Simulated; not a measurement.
Input

```yaml
crystal:
  lattice:
    - [3.4813395034, 0.0, 0.0]
    - [-1.7406697517, 3.0149284492, 0.0]
    - [0.0, 0.0, 5.5139427829]
  atoms:
    - { symbol: Gd, position: [0.3333333333, 0.6666666667, 0.25], spin: 7.151, spin_axis: [0, 0, 1] }
    - { symbol: Gd, position: [0.6666666667, 0.3333333333, 0.75], spin: -7.151, spin_axis: [0, 0, 1] }
hamiltonian:
  xc: lda
  pseudopotentials:
    kind: paw_fr
    paw:
      Gd: "pseudopotentials/Gd.paw"
basis:
  ecutwfc: 420
  fft_grid_basis: typed
kpoints:
  mp_grid: { grid: [10, 10, 6], shift: [0, 0, 0] }
magnetization:
  noncollinear: true
  spin_orbit: true
scf:
  occupations: { method: fermi_dirac, width: 0.05 }
```

Terminal output

```
Warning: the record states the generating functional pbe (its physics header spells it `PBE`), which answers neither for hamiltonian.xc's functional nor for the lda family's — results may be inconsistent (PPs are generated against a specific XC)
band count auto-derived: 60, from the close of a first SCF at 44 (N_el = 36.0; filled up to band 36; 44 by the electrons, moments and atoms)
Engine: dft, aarch64-unknown-linux-gnu
Pseudopotentials: kind: paw_fr
Pseudopotential: Gd, paw_fr, valence charge 18, recommended cutoff 420 eV (normal) 
Functional definition: SPW92
  exchange = slater_x
  correlation = pw_c
Crystal: 2 atoms, lattice volume = 57.874 Å³
Basis set: ecut = 420 eV, 1117 PW (Γ)
Bands: 44, of which v1, the nominal top of the filled ones, is band 36 counted from 1 (35 counted from 0)
Symmetry: 12 space group operations + 12 with time reversal
Magnetic group: BNS 194.266 (UNI 1496), of the structure as read, at distance tolerance 3.9e-5 Å
k-points: 88 of 600
Projection manifold: j_resolved (fully-relativistic pseudo-atomic orbitals)
Non-local potential: Gd, projectors of the file, l = 0: 3, l = 1: 4, l = 2: 4, l = 3: 6
PAW form: soft (Blöchl's): semilocal exchange-correlation on the pseudo side does not see the compensation charge
PAW frozen core: Gd, regenerated for the run's functional, and the local potential with it (the file was generated under x = pbe(κ = 0.804, μ = 0.2195149727645171), c = pbe(β = 0.06672455060314922))
PAW one-centre angular grid: Gd, 590 points (default); XC on 64 Gauss nodes
Initial density: superposition of atomic densities (chi_scale 0.1, normalization cell)
Starting moments: Σ|m| = 14.302 μB on 2 of 2 sites
Initial wavefunctions: pseudopotential atomic-orbital guess
Functional: x = slater, c = lda
SCF iter   1: F=—  HF=-18269.319650 eV  |F-HF|=—  |Δ(HF+E_count)|=         —  Δρ=5.23e-1  dr2=2.75e0  dr2_m=3.63e1  ethr=3.10e-3  |M|=5.52e-16 ∫|m|=1.49e1 μB  |m|>n=0.0e0 m-floor=6.1e-3 τ_xc=8.7e-33  β_m=1.00  ⟨swp⟩=5.8  Hψ=19962  notcnv=0
spin=Noncollinear: Kerker preconditioning applied to the charge; magnetization (m_x, m_y, m_z) channels mix plain (no charge-response kernel on spin).
SCF iter   2: F=—  HF=-18263.448622 eV  |F-HF|=—  |Δ(HF+E_count)|=    5.87e0  Δρ=1.98e-2  dr2=2.05e-2  dr2_m=5.22e-2  ethr=3.10e-3  |M|=2.95e-16 ∫|m|=1.41e1 μB  |m|>n=0.0e0 m-floor=3.5e-4 τ_xc=6.6e-18  β_m=0.30  ⟨swp⟩=5.9  Hψ=10613  notcnv=0  defer=3
SCF iter   3: F=—  HF=-18268.591552 eV  |F-HF|=—  |Δ(HF+E_count)|=    5.14e0  Δρ=3.53e-2  dr2=6.13e-1  dr2_m=1.65e-1  ethr=5.68e-5  |M|=5.92e-17 ∫|m|=1.46e1 μB  |m|>n=0.0e0 m-floor=3.5e-4 τ_xc=3.7e-18  β_m=1.00  ⟨swp⟩=5.6  Hψ=10943  notcnv=0  defer=6
SCF iter   4: F=—  HF=-18270.412745 eV  |F-HF|=—  |Δ(HF+E_count)|=    1.82e0  Δρ=9.50e-3  dr2=2.86e-2  dr2_m=1.08e-2  ethr=5.68e-5  |M|=2.78e-15 ∫|m|=1.43e1 μB  |m|>n=0.0e0 m-floor=3.5e-4 τ_xc=1.9e-18  β_m=0.30  ⟨swp⟩=7.1  Hψ=12081  notcnv=0  defer=12
SCF iter   5: F=—  HF=-18271.869589 eV  |F-HF|=—  |Δ(HF+E_count)|=    1.46e0  Δρ=1.01e-2  dr2=3.84e-2  dr2_m=3.82e-3  ethr=5.68e-5  |M|=3.56e-16 ∫|m|=1.44e1 μB  |m|>n=0.0e0 m-floor=3.5e-4 τ_xc=1.1e-18  β_m=1.00  ⟨swp⟩=3.8  Hψ=8732  notcnv=0  defer=10
...
SCF iter   2: F=-18273.209375 eV  HF=-18273.209375 eV  |F-HF|=2.30e-8  |Δ(HF+E_count)|=   1.39e-7  Δρ=1.01e-5  dr2=7.09e-8  dr2_m=3.23e-9  ethr=2.52e-10  |M|=1.78e-15 ∫|m|=1.45e1 μB  |m|>n=0.0e0 m-floor=3.5e-4 τ_xc=2.8e-19  ⟨swp⟩=7.4  Hψ=19763  notcnv=0
SCF 2 converged in 2 iterations: F = -18273.209375 eV  dr2 = 7.09e-8
SCF converged after 17 iterations (15 of them on 44 bands)
Magnetization: |M| = 0.0000 μB,  M = (+0.0000, +0.0000, -0.0000) μB
Absolute magnetization: 14.4886 μB (∫|m|, with the PAW one-centre terms)
  site 0: m = (+0.0000, +0.0000, +7.0997) μB, |m| = 7.0997 μB  (R = 1.41 Å)
  site 1: m = (-0.0000, -0.0000, -7.0997) μB, |m| = 7.0997 μB  (R = 1.41 Å)
Free energy (F): -18273.209375 eV
Harris-Foulkes:  -18273.209375 eV  (|F-HF|=2.30e-8)
Internal energy: -18273.186610 eV  (E = F + TS)
E sigma→0 (E₀):  -18273.197992 eV
Entropy (-TS):   -0.022765 eV (-11.382 meV/atom)
Fermi energy:    13.894003 eV
--- Per-component energies (eV) ---
  E_band       = 6.690038
  E_kinetic    = 809.713929
  E_local      = -3962.841076  (includes V_loc(G=0)·N_el)
  E_nonlocal   = 595.097237
  E_hartree    = 1645.600149
  E_xc         = -462.385032
  E_vxc        = -504.908533  (∫ρ·V_xc dr)
  E_paw        = -12512.529123  (= ΣΔE_a)
  E_vpaw       = -221.584865  (= ΣTr[D̂ρ^β])
  E_aug_tail   = 0.000000  (compensation charges beyond the density's cutoff)
  E_ewald      = -4388.402680
  E_core_change = 2.559986  (= ΣΔE_core)
  E_smearing   = -0.022765  (= −TS)
  E_closure    = -0.000000  (closes the sum)
  Σ components = -18273.209375   (vs F -18273.209375, Δ=0.00e0)
--- Band table (eV; the first three rows and the last of 88) ---
  k-point 0: bands = ["-30.7850", "-30.7850", "-27.8479", "-27.8479", "-10.6803", "-10.6803", "-10.0083", "-10.0083", "-6.6255", "-6.6255", "-6.0505", "-6.0505", "-5.0803", "-5.0803", "-4.3844", "-4.3844", "9.1526", "9.1526", "9.3994", "9.3994", "9.5257", "9.5257", "9.6735", "9.6735", "9.7261", "9.7261", "9.8928", "9.8928", "9.9612", "9.9612", "10.0906", "10.0906", "11.7163", "11.7163", "14.2834", "14.2834", "14.4160", "14.4160", "14.5364", "14.5364", "14.5871", "14.5871", "14.7380", "14.7380", "14.7911", "14.7911", "15.0279", "15.0279", "15.6143", "15.6143", "15.7939", "15.7939", "16.1812", "16.1812", "16.2734", "16.2734", "16.7531", "16.7531", "17.0023", "17.0023"]
  k-point 1: bands = ["-30.7847", "-30.7847", "-27.8486", "-27.8486", "-10.6670", "-10.6670", "-10.0163", "-10.0163", "-6.6246", "-6.6246", "-6.0057", "-6.0057", "-5.1499", "-5.1499", "-4.3858", "-4.3858", "9.3795", "9.3795", "9.4093", "9.4093", "9.5270", "9.5270", "9.6735", "9.6735", "9.7221", "9.7221", "9.8928", "9.8928", "9.9626", "9.9626", "10.0913", "10.0913", "11.7046", "11.7046", "14.2760", "14.2760", "14.4248", "14.4248", "14.4883", "14.4883", "14.5979", "14.5979", "14.7639", "14.7639", "14.8098", "14.8098", "15.0277", "15.0277", "15.4883", "15.4883", "15.6507", "15.6507", "15.9112", "15.9112", "16.0273", "16.0273", "16.5184", "16.5184", "16.6991", "16.6991"]
  k-point 2: bands = ["-30.7841", "-30.7841", "-27.8498", "-27.8498", "-10.6392", "-10.6392", "-10.0332", "-10.0332", "-6.6228", "-6.6228", "-5.8855", "-5.8855", "-5.3194", "-5.3194", "-4.3886", "-4.3886", "9.4007", "9.4007", "9.5296", "9.5296", "9.6734", "9.6734", "9.7144", "9.7144", "9.8927", "9.8927", "9.9652", "9.9652", "10.0168", "10.0168", "10.0930", "10.0930", "11.5330", "11.5330", "14.2284", "14.2284", "14.3433", "14.3433", "14.4435", "14.4435", "14.6254", "14.6254", "14.8220", "14.8220", "14.8376", "14.8376", "15.0284", "15.0284", "15.3187", "15.3187", "15.4179", "15.4179", "15.4915", "15.4915", "15.6499", "15.6499", "16.1508", "16.1508", "16.2924", "16.2924"]
  k-point 87: bands = ["-30.7092", "-30.7092", "-27.7576", "-27.7576", "-10.9518", "-10.9518", "-10.1389", "-10.1389", "-7.2294", "-7.2294", "-6.1749", "-6.1749", "-5.3691", "-5.3691", "-5.0140", "-5.0140", "9.4096", "9.4096", "9.5424", "9.5424", "9.6287", "9.6287", "9.7920", "9.7920", "9.8260", "9.8260", "9.9615", "9.9615", "10.0847", "10.0847", "13.0290", "13.0290", "13.0470", "13.0470", "13.6605", "13.6605", "13.8370", "13.8370", "14.2049", "14.2049", "14.3833", "14.3833", "14.5573", "14.5573", "14.7363", "14.7363", "14.7855", "14.7855", "15.0061", "15.0061", "15.0207", "15.0207", "15.1692", "15.1692", "15.5722", "15.5722", "16.9927", "16.9927", "17.4439", "17.4439"]
```

The f occupation was not exhaustively searched.

The run behind this (2 atoms in its input) took 1.7 min of wall time on 4 threads (processor not recorded). The program was a development build.
